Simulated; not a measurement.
**Ti, bcc: geometry optimisation**

Computed with an electronic-structure code, DFT, RPBE, plane waves (420 eV) with PAW, scalar-relativistic. (PAW data from PBE, frozen cores regenerated.)

k-point mesh 13×13×13, Fermi-Dirac smearing 0.1 eV, no spin polarisation. Cell and atoms relax.

Starting structure:

```yaml
crystal:
  lattice:
    - [-1.64045, 1.64045, 1.64045]
    - [1.64045, -1.64045, 1.64045]
    - [1.64045, 1.64045, -1.64045]
  atoms:
    - { symbol: Ti, position: [0.00000, 0.00000, 0.00000] }
```

Task: The pressure at the start is 1.2 GPa. By how much does the volume change?

Result: From 17.66 to 17.87 Å³ per atom, 1.2 %. The final cell has a = 3.294 Å.

Task: How much energy does the relaxation gain?

Result: 0.7 meV per atom.

Cost: the RPBE relaxation behind this took 3.7 s of wall time on 2 threads (processor not recorded). The program was a development build.
